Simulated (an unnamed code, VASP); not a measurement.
**Two plane-wave programs on InGaN2**

```
CELL_PARAMETERS angstrom
3.31999 0.00000 0.00000
-1.65999 2.87519 0.00000
0.00000 0.00000 10.90801
ATOMIC_POSITIONS crystal
In 0.33333 0.66667 0.99096
In 0.66667 0.33333 0.26107
Ga 0.33333 0.66667 0.51169
Ga 0.66667 0.33333 0.74169
N 0.33333 0.66667 0.18537
N 0.33333 0.66667 0.68843
N 0.66667 0.33333 0.45833
N 0.66667 0.33333 0.91646
```

Alike in both runs: task single point; functional LDA; k mesh 12 × 12 × 4; occupations gaussian, width 0.02 eV; no spin polarisation.

|  | VASP | unnamed code |
| --- | --- | --- |
| version | VASP 6.6.1 | unnamed code |
| potentials or method | VASP PAW LDA potentials, release 64 (In_d, Ga_d, N) | scalar-relativistic, plane waves, PAW |
| plane-wave cutoff (eV) | 520 | 420 |
| valence electrons in the cell | 72 | 72 |

```csv
,VASP,unnamed code,unnamed code less VASP
gap on the k mesh at the Fermi level (eV),0.35,0.36,+0.007
least direct gap on the mesh (eV),0.35,0.36,+0.007
pressure (GPa),0.7,0.0,-0.71
rms of the force components (eV/Å),0.007,0.000,-0.0072
```

The unnamed code warned: «pseudo_functional_mismatch».

Caveats: spin-orbit coupling is left out, which moves the levels of the heavy elements. As with any semilocal functional, this LDA gap is likely too small.

Cost of the runs:

- unnamed code: 6.5 s of wall time on 4 threads of an Intel Xeon 6975P-C (Granite Rapids), started by `dft run input.yaml --threads 4 --pin off --max-ram 12288MiB --backend cpu --events-out ev --progress --plain --runs-dir out`.

Each run was timed once on a shared host, so it is rough. A time includes anything else that the run computed. The unnamed code was a development build.
